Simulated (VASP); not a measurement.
Input of a VASP 6.6.1 run:

File INCAR:

```
SYSTEM = CeO
PREC = Accurate ; ENCUT = 520
EDIFF = 1E-7 ; ISMEAR = 0
SIGMA = 0.05 ; LREAL = .False.
LASPH = .True. ; NELM = 120
ALGO = Normal ; ISIF = 2
LWAVE = .False. ; LCHARG = .True.
ISPIN = 2 ; MAGMOM = 1 -1 0 0
LORBIT = 11 ; LMAXMIX = 6
LELF = .True. ; LVHAR = .True.
NBANDS = 30
```

KPOINTS

```
Automatic mesh
0
Gamma
  5 8 9
  0 0 0
```

The input POSCAR:

```
CeO
1.0
    0.0000000000      1.4224239000      7.8607844000
   -2.4637104600      0.0000000000      0.0000000000
    0.0000000000     -1.4224239000      3.9303922000
Ce O
2 2
Direct
    0.5000000000      0.0000000000      0.5000000000
    0.0000000000      0.5000000000      0.5000000000
    0.0000000000      0.0000000000      0.0000000000
    0.5000000000      0.5000000000      0.0000000000
```

Potentials or basis: VASP PAW LDA potentials, release 64 (Ce, O).

Command:

```bash
$ cat potpaw_LDA.64/Ce/POTCAR potpaw_LDA.64/O/POTCAR > POTCAR
$ mpirun -np 1 vasp_std > vasp.out
```

(1) Predict the band gap on the k mesh.

(2) Estimate the net moment.

(3) Predict the pressure.

Answers

(1) none (metal or under the smearing width).

(2) 0.00 μB per cell.

(3) 112.2 GPa.

Caveat: the magnetic or orbital state may not be the lowest; the pressure on the cell as given is tens of GPa; spin-orbit coupling is left out, which moves the levels of the heavy elements; without U or exact exchange the f levels are misplaced, which can close gaps and shift moments and volumes.

Cost: the LDA single point behind this (4 atoms in its input) took 10 min on one MPI rank of Intel Xeon Platinum 8488C (Sapphire Rapids). The host was shared with other jobs, which can slow a run.
